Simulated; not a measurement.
Relaxing an invented Sc2Ta structure

All numbers below come from DFT PBE, scalar-relativistic, plane waves, PAW. Cutoff 420 eV, Gaussian smearing, Γ-centred meshes. Cell and atoms relax first on a coarse mesh, the cell is then made exact in the group found at 0.06 to 0.08 Å, and last on a converged mesh; the steps can't lower the symmetry of their start. No spin polarisation.

This trial cell of Sc2Ta was written down by chemical analogy (P-3m1, No. 164). Its size is a guess.

```xyz
6
Lattice="3.1500 0.0000 0.0000 -1.5750 2.7280 0.0000 0.0000 0.0000 14.3000" Properties=species:S:1:pos:R:3 pbc="T T T"
Sc    0.0000    1.8187    5.9583
Sc    1.5750    0.9093    8.3417
Sc    0.0000    1.8187   10.7250
Sc    1.5750    0.9093    3.5750
Ta    0.0000    1.8187    1.1917
Ta    1.5750    0.9093   13.1083
```

Formation energies are uncorrected and refer to the elements' standard structures at the same level.

Problem. Where does the relaxation end?

Solution. The symmetry stays P-3m1 (No. 164). The volume per atom grows by 6.2 %, from 20.5 to 21.8 Å³. The shortest distance goes from 3.00 Å (Sc–Ta, Sc–Sc and Ta–Ta) to 3.02 Å (Ta–Ta). Conventional cell: a = 3.120 Å, c = 15.480 Å. Around Sc on its first site lie 12 Sc at 3.12–3.31 Å; around Sc on its second site lie 3 Ta at 3.03 Å and 9 Sc at 3.12–3.31 Å; Ta has 9 Ta at 3.02–3.12 Å and 3 Sc at 3.03 Å.

Space group P-3m1 (No. 164). a = 3.120 Å, b = 3.120 Å, c = 15.480 Å, α = 90.00°, β = 90.00°, γ = 120.00°
```csv
atom,site,symmetry,x,y,z
Sc,2d,3m.,0.3333,0.6667,0.4144
Sc,2d,3m.,0.3333,0.6667,0.7648
Ta,2d,3m.,0.3333,0.6667,0.0782
```

Problem. Give its energy and gap.

Solution. The formation energy is +0.17 eV/atom and the gap on the 12×12×2 mesh of the 6-atom cell is 0 eV (a metal).

A positive value: parting into the elements would lower its energy.

The last run used Gaussian smearing of 0.10 eV. Spin–orbit coupling, which can matter for Ta, is left out. The cell is a metal run without spin; a magnetic state may lie lower. A structure relaxed within its symmetry needn't be a true minimum. Another cell of the same search, in Cmcm, lies 77 meV/atom lower, so this cell isn't the stable form at this level.

Wall time of the runs with 6 atoms in the input, where recorded: PBE single point, 24 s; PBE cell relaxation (3 runs), 65 s to 2.4 min each. They ran on one thread of Intel Xeon at 2.5 GHz (Skylake/Cascade Lake). Launch command: `dft run input.yaml --threads 1 --pin off --max-ram 2560MiB --backend cpu --events-out ev --progress --plain --runs-dir out`. This isn't a like-for-like benchmark. The hosts were shared, so the times are rough. The program was a development build.
